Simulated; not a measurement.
# RaS (P6_3/mmc, relaxed from a wurtzite start): response to moved atoms and strain

Aim: move atoms of RaS (P6_3/mmc, relaxed from a wurtzite start) or strain its cell, and read the forces, the stress and the rise in energy. The cell was built by placing the elements on the sites of a structure type; the runs don't test whether it is the stable form.

Program: an electronic-structure code. Level of theory: DFT PBEsol, scalar-relativistic, plane waves, PAW. These are calculated values, not measurements.

1 further run of the same task is left out (it didn't finish).

**1. Starting point**

Symmetry: P6_3/mmc, No. 194, hexagonal system. Conventional cell: a = 5.469 Å, b = 5.469 Å, c = 6.480 Å, α = 90.00°, β = 90.00°, γ = 120.00°. Ra (site symmetry -6m2) has 5 S at 3.16 to 3.24 Å as nearest neighbours. S (site symmetry -6m2) is surrounded by 5 Ra at 3.16 to 3.24 Å.

As a file:

```xyz
4
Lattice="5.4693 0.0000 0.0000 -2.7346 4.7365 0.0000 0.0000 0.0000 6.4803" Properties=species:S:1:pos:R:3 pbc="T T T"
Ra    2.7346    1.5788    0.4057
Ra    0.0000    3.1577    3.6458
S     2.7346    1.5788    3.6458
S     0.0000    3.1577    0.4057
```

An earlier run at PBEsol left this cell at 41.968 Å³/atom and 0.00 GPa (6×6×4 mesh).

The changes: atom 1 (Ra) moved 0.02 Å along y; strain e6 = -0.01, atoms carried along.

**2. Atom 1 (Ra) moved 0.02 Å along y**

Contents of input.yaml:

```yaml
crystal:
  lattice:
    - [5.4692540113, 0.0, 0.0]
    - [-2.7346270057, 4.7365129136, 0.0]
    - [0.0, 0.0, 6.4803048162]
  atoms:
    - { symbol: Ra, position: [0.6687779245, 0.337555849, 0.0626] }
    - { symbol: Ra, position: [0.3333333333, 0.6666666667, 0.5626] }
    - { symbol: S, position: [0.6666666667, 0.3333333333, 0.5626] }
    - { symbol: S, position: [0.3333333333, 0.6666666667, 0.0626] }
basis:
  ecutwfc: 600
  ecutrho_ratio: 5
kpoints:
  mp_grid: { grid: [6, 6, 4] }
hamiltonian:
  xc: pbesol
scf:
  occupations: { method: gaussian, width: 0.05 }
output:
  forces: true
  stress: true
  eigenvalues: true
  write_density: true
  write_potential: true
  elf: true
  volumetric_format: npy
```

Started as:

```bash
dft run input.yaml --threads 4 --pin off --max-ram 4096MiB --backend cpu --events-out ev --progress --plain --runs-dir out
```

Log, shortened:

```text
Warning: RAYON_NUM_THREADS=4 ignored (pool sized by the plan → 4); use --threads N
[...]
Pseudopotentials: kind: paw
Pseudopotential: Ra, paw, valence charge 20, recommended cutoff 540 eV (normal), Ra.paw
Pseudopotential: S, paw, valence charge 6, recommended cutoff 420 eV (normal), S.paw
Functional definition: PBEsol
[...]
Crystal: 4 atoms, lattice volume = 167.874 Å³
Basis set: ecut = 600 eV, 5557 PW (Γ), exchange–correlation on 100×100×120 points (8 copies of the dense FFT grid, shifted against one another)
Bands: 32, of which v1, the nominal top of the filled ones, is band 26 counted from 1 (25 counted from 0)
Symmetry: 4 space group operations
Space group: Amm2 (ITA 38), of the structure as read, at distance tolerance 5.5e-5 Å
k-points: 39 of 144 (time reversal used)
[...]
SCF iter   1: F=—  HF=-32148.659388 eV  |F-HF|=—  |Δ(HF+E_count)|=         —  Δρ=2.28e-2  dr2=1.92e0  ethr=3.10e-3  ⟨swp⟩=7.8  Hψ=6145  notcnv=0
[...]
SCF iter   8: F=-32147.953010 eV  HF=-32147.953010 eV  |F-HF|=2.38e-8  |Δ(HF+E_count)|=   1.79e-6  Δρ=3.46e-6  dr2=2.43e-8  ethr=1.92e-10  ⟨swp⟩=18.9  Hψ=12388  notcnv=0
[...]
SCF converged after 8 iterations
Free energy (F): -32147.953010 eV
[...]
E sigma→0 (E₀):  -32147.953010 eV
Fermi energy:    6.482185 eV
[...]
--- Forces (eV/Å), atoms counted from 1 ---
  atom   1  Ra     0.00000000    -0.07073569     0.00000000
  atom   2  Ra    -0.00000000     0.01096039     0.00000000
  atom   3  S     -0.00000000     0.00432323     0.00000000
  atom   4  S     -0.00000000     0.05547305     0.00000000
[...]
--- Stress (GPa, compression-positive) ---
        0.077740       0.000000       0.000000
        0.000000      -0.104981       0.000000
        0.000000       0.000000       0.032348
  P = ⅓ Tr σ = 0.0017 GPa (0.017 kbar)
--- Band table (eV; the first three rows and the last of 39) ---
[...]
```

Run time: 3.2 s. Hardware: 4 threads of AMD EPYC 9R45 (Zen 5), shared host; peak memory 0.98 GiB.

This gives: volume 41.968 Å³/atom, pressure 0.00 GPa, mesh gap 2.30 eV.

Forces on the atoms, as numbers:

```
atom  x (eV/Å)  y (eV/Å)  z (eV/Å)
 Ra1     0.000    -0.071     0.000
 Ra2     0.000     0.011     0.000
  S3     0.000     0.004     0.000
  S4     0.000     0.055     0.000
```

The maps below are laid out on this run's own conventional cell (a, b, c = 6.480, 5.469, 9.473 Å).

Density in a lattice plane of the grid's cell (edges 6.48 and 9.47 Å, at 0.000 of the third edge), which holds Ra and S.

Values in e/Å³, 12 rows by 8 columns:
```
 0.01  0.01  0.00  0.01  0.01  0.01  0.01  0.00
 0.08  0.08  0.02  0.03  0.09  0.08  0.03  0.02
 1.51  1.52  0.18  0.15  0.70  0.70  0.15  0.18
10.22  7.99  0.42  0.32  0.94  0.88  0.32  0.46
 1.30  1.31  0.16  0.15  0.72  0.72  0.15  0.16
 0.15  0.15  0.05  0.05  0.15  0.15  0.05  0.05
 0.72  0.72  0.15  0.17  1.39  1.39  0.17  0.15
 1.61  1.21  0.31  0.05  7.37  6.24  0.38  0.66
 0.70  0.70  0.15  0.17  1.42  1.43  0.17  0.15
 0.08  0.08  0.03  0.02  0.08  0.08  0.02  0.03
 0.01  0.01  0.01  0.00  0.01  0.01  0.00  0.01
 0.00  0.00  0.00  0.00  0.00  0.00  0.00  0.00
```
Columns run along the first of these edges and rows up along the second, over one cell in 8 and 12 even steps from the bottom left corner. Atoms in the plane (fractional): Ra at (0.06, 0.67), Ra at (0.56, 0.33), S at (0.56, 0.67), S at (0.06, 0.33).

ELF in the same plane.

Ten even steps from '0' (0.00) to '9' (0.86):
```
0000000000000000
0000000111110000
1210002456542000
7875104789874015
8788416999996148
2027517972797157
1017517950597167
7578416999996148
6664104788874014
1111000111110001
8887401466641047
9999614875784169
6059716710176179
7279715730375179
9999613887883169
8987401578751047
5654200011100024
1111000000000001
0000000000000000
0000000000000000
```
Columns run along the first of these edges and rows up along the second, over one cell in 16 and 20 even steps from the bottom left corner. Atoms in the plane (fractional): Ra at (0.06, 0.67), Ra at (0.56, 0.33), S at (0.56, 0.67), S at (0.06, 0.33).

Both are smooth fields of the valence electrons: close to the nuclei they are not physical.

Outside the cores ELF peaks at 0.87 in the shell around S, 0.9 Å from S; 0.75 beside Ra, off the lines to its neighbours, 1.1 Å from Ra.

**3. Strain e6 = -0.01, atoms carried along**

Contents of input.yaml:

```yaml
crystal:
  lattice:
    - [5.4692540113, -0.02734627, 0.0]
    - [-2.7583095703, 4.7501860486, 0.0]
    - [0.0, 0.0, 6.4803048162]
  atoms:
    - { symbol: Ra, position: [0.6666666667, 0.3333333333, 0.0626] }
    - { symbol: Ra, position: [0.3333333333, 0.6666666667, 0.5626] }
    - { symbol: S, position: [0.6666666667, 0.3333333333, 0.5626] }
    - { symbol: S, position: [0.3333333333, 0.6666666667, 0.0626] }
basis:
  ecutwfc: 600
  ecutrho_ratio: 5
kpoints:
  mp_grid: { grid: [6, 6, 4] }
hamiltonian:
  xc: pbesol
scf:
  occupations: { method: gaussian, width: 0.05 }
output:
  forces: true
  stress: true
  eigenvalues: true
```

Started as:

```bash
dft run input.yaml --threads 4 --pin off --max-ram 4096MiB --backend cpu --events-out ev --progress --plain --runs-dir out
```

Log, shortened:

```text
Warning: RAYON_NUM_THREADS=4 ignored (pool sized by the plan → 4); use --threads N
[...]
[... 4 set-up lines as earlier in the session ...]
[...]
Crystal: 4 atoms, lattice volume = 167.869 Å³
Basis set: ecut = 600 eV, 5537 PW (Γ), exchange–correlation on 100×100×120 points (8 copies of the dense FFT grid, shifted against one another)
Bands: 32, of which v1, the nominal top of the filled ones, is band 26 counted from 1 (25 counted from 0)
[... 1 set-up line as earlier in the session ...]
Space group: P21/m (ITA 11), of the structure as read, at distance tolerance 5.5e-5 Å
k-points: 60 of 144
[...]
SCF iter   1: F=—  HF=-32148.659503 eV  |F-HF|=—  |Δ(HF+E_count)|=         —  Δρ=2.28e-2  dr2=1.92e0  ethr=3.10e-3  ⟨swp⟩=8.0  Hψ=9533  notcnv=0
[...]
SCF iter   8: F=-32147.953010 eV  HF=-32147.953010 eV  |F-HF|=2.42e-8  |Δ(HF+E_count)|=   1.79e-6  Δρ=3.87e-6  dr2=3.10e-8  ethr=1.92e-10  ⟨swp⟩=13.3  Hψ=11778  notcnv=0
[...]
SCF converged after 8 iterations
Free energy (F): -32147.953010 eV
[...]
E sigma→0 (E₀):  -32147.953010 eV
Fermi energy:    6.482449 eV
[...]
--- Forces (eV/Å), atoms counted from 1 ---
  atom   1  Ra    -0.04816241    -0.00076525    -0.00000000
  atom   2  Ra     0.04816241     0.00076525     0.00000000
  atom   3  S     -0.03794093    -0.00070216    -0.00000000
  atom   4  S      0.03794093     0.00070216     0.00000000
[...]
--- Stress (GPa, compression-positive) ---
       -0.010830       0.136159       0.000000
        0.136159      -0.015243       0.000000
        0.000000       0.000000       0.033059
  P = ⅓ Tr σ = 0.0023 GPa (0.023 kbar)
--- Band table (eV; the first three rows and the last of 60) ---
[...]
```

Wall time 2.9 s (4 threads of AMD EPYC 9R45 (Zen 5), shared host); peak memory 1.2 GiB.

Result: volume 41.967 Å³/atom, pressure 0.00 GPa, mesh gap 2.30 eV.

Forces on the atoms, as numbers:

```
atom  x (eV/Å)  y (eV/Å)  z (eV/Å)
 Ra1    -0.048    -0.001     0.000
 Ra2     0.048     0.001     0.000
  S3    -0.038    -0.001     0.000
  S4     0.038     0.001     0.000
```

**4. The distortions side by side**

| change | change of free energy (meV/atom) | largest force (eV/Å) | largest change of stress (GPa) |
| --- | --- | --- | --- |
| atom 1 (Ra) moved 0.02 Å along y | 0.18 | 0.071 | 0.09 |
| strain e6 = -0.01, atoms carried along | 0.18 | 0.048 | 0.14 |

Moving atom 1 by 0.02 Å meets a restoring force of 0.071 eV/Å along the move, a force constant of about 3.5 eV/Å². The strain e6 = -0.01 changes that stress component by +0.14 GPa (compression positive), a ratio of 14 GPa; that is a secant over a finite strain with the atoms carried along, not the elastic constant. No change lowers the energy by more than 0.5 meV/atom; other distortions weren't tried. Spin–orbit coupling is left out, though the cell holds Ra; in elements this heavy it can shift levels and gaps by tenths of an eV.

These are semilocal Kohn-Sham gaps, which aren't the measured quantity. Such gaps usually fall short of the measured ones.
